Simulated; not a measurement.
Computed with an electronic-structure code (plane waves, PAW, 420 eV cutoff): HSE06, scalar-relativistic, no spin polarisation, Γ-centred 6×6×6 mesh, 0.05 eV Gaussian smearing. The datasets are the program's generated set soft_2.

A compound XP has these computed properties.

```yaml
Space_group: F-43m (No. 216)
Conventional_cell: a = 6.426 Å, b = 6.426 Å, c = 6.426 Å, α = 90.00°, β = 90.00°, γ = 90.00°
Volume: 33.17 Å³/atom
Band_gap: zero (metallic)
Density_of_states_at_the_Fermi_level: about 0.6 states/(eV·atom)
f_electrons_orthogonalised_atomic_orbitals: X 0.34
Bulk_modulus_Birch–Murnaghan: 74 GPa
Pressure_derivative_B0′: 3.8
```

Sites: X on 4a, P on 4d.

Question: Which element is X?
A. Th
B. Ra
C. Ac
D. Pa

Answer: A. X is Th, so the compound is ThP.

The start was a prototype's sites filled with these elements. The Crystallography Open Database lists the compound in space group Fm-3m (rock salt), so this is a trial structure.

For elements this heavy, spin–orbit coupling would shift levels and gaps; it isn't included here. The cell is a metal with an odd number of electrons, and spin polarisation wasn't tried. Pressures of hybrids are less tightly converged. For a metal under a hybrid functional this mesh is coarse.

Run times: 5 of the runs behind this (HSE06 single point; inputs of 2 atoms) needed 19 s to 2 min of wall time each (median 23 s), on 4 threads (processor not recorded). The program was a development build.
